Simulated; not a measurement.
La, simple cubic: geometry optimisation

The calculation used DFT, revPBE, plane waves (420 eV) with PAW, scalar-relativistic. (PAW data from PBE, frozen cores regenerated.)

k-point mesh 9×9×9, Fermi-Dirac smearing 0.1 eV, no spin polarisation. Cell and atoms relax.

Starting structure:

```yaml
crystal:
  lattice:
    - [3.4315615435, 0.0, 0.0]
    - [0.0, 3.4315615435, 0.0]
    - [0.0, 0.0, 3.4315615435]
  atoms:
    - { symbol: La, position: [0.0, 0.0, 0.0] }
hamiltonian:
  xc: revpbe
  pseudopotentials:
    kind: paw
    paw:
      La: "pseudopotentials/La.paw"
basis:
  ecutwfc: 420
  fft_grid_basis: typed
kpoints:
  mp_grid: { grid: [9, 9, 9], shift: [0, 0, 0] }
magnetization:
  spin_polarized: false
scf:
  occupations: { method: fermi_dirac, width: 0.1 }
relax:
  max_steps: 60
  f_tol: 0.01
  cell: {}
```

Problem. What cell does the relaxation end in?

Solution. Pm-3m with a = 3.368 Å; 38.19 Å³ per atom against 40.41 at the start (-5.5 %).

Problem. How much energy does the relaxation gain?

Solution. 7.6 meV per atom.

Path of the relaxation (the plane waves are chosen anew near the end, which can shift the energy a little):

| step | E − E(final) (meV/atom) | V (Å³/atom) | P (GPa) | max force (eV/Å) |
| --- | --- | --- | --- | --- |
| 0 | 7.58 | 40.409 | -1.09 | 0.000 |
| 1 | 1.34 | 39.158 | -0.49 | 0.000 |
| 2 | -0.07 | 38.195 | 0.04 | 0.000 |
| 3 | 0.00 | 38.195 | 0.04 | 0.000 |

Cost: the revPBE relaxation behind this took 2.5 s (wall time) on 2 threads (processor not recorded). The program was a development build.
